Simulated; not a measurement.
Method: DFT PBE, scalar-relativistic, plane waves, PAW. All cells share a 420 eV cutoff and Γ-centred k meshes spaced at most about 0.3 Å⁻¹ (about 0.25 or finer for metals, 2π included). No spin polarisation.

These are static total energies at zero pressure.

Task: Which of these relaxed structures of LiSb₇ is the lowest in energy?
A.

```
CELL_PARAMETERS angstrom
6.41270 0.00000 0.00000
-3.20635 5.55356 0.00000
0.00000 0.00000 6.24456
ATOMIC_POSITIONS crystal
Li 0.00000 0.00000 0.50000
Sb 0.43641 0.00000 0.75441
Sb 0.00000 0.43641 0.75441
Sb 0.56359 0.56359 0.75441
Sb 0.43641 0.00000 0.24559
Sb 0.00000 0.43641 0.24559
Sb 0.56359 0.56359 0.24559
Sb 0.00000 0.00000 0.00000
```

B.

```
CELL_PARAMETERS angstrom
0.00000 4.74256 4.74256
4.74256 0.00000 4.74256
4.74256 4.74256 0.00000
ATOMIC_POSITIONS crystal
Li 0.00000 0.00000 0.00000
Sb 0.50000 0.00000 0.00000
Sb 0.00000 0.50000 0.50000
Sb 0.00000 0.50000 0.00000
Sb 0.50000 0.00000 0.50000
Sb 0.00000 0.00000 0.50000
Sb 0.50000 0.50000 0.00000
Sb 0.50000 0.50000 0.50000
```

C.

```
CELL_PARAMETERS angstrom
-2.99306 2.99306 9.91995
2.99306 -2.99306 9.91995
2.99306 2.99306 -9.91995
ATOMIC_POSITIONS crystal
Li 0.00000 0.00000 0.00000
Sb 0.50000 0.50000 0.50000
Sb 0.00000 0.00000 0.50000
Sb 0.50000 0.00000 0.00000
Sb 0.00000 0.50000 0.00000
Sb 0.13470 0.13470 0.00000
Sb 0.86530 0.86530 0.00000
Sb 0.50000 0.50000 0.00000
```

Result: A. The next of these, B, lies 85 meV/atom higher. Forms: A P-62m; B Fm-3m; C I4/mmm. Counting Sb atoms around Li (those within 1.25 times the shortest such distance or 1.15 times the sum of covalent radii; the shortest distance is added where it exceeds 1.18 times the sum of covalent radii): A has Li 8; B has Li 12 from 3.4 Å; C has Li 2. C holds Sb–Sb nets (shortest 2.99 Å) (bonds between like non-metal atoms; other contacts aren't counted). All come from invented guesses. Even the lowest of the cells shown lies +0.06 eV/atom against the elements.

These runs have no spin–orbit coupling, which can matter for Sb. Cells relaxed within their symmetry can be saddle points. Some candidate types were left out of the draw beforehand, so a known form may be missing.
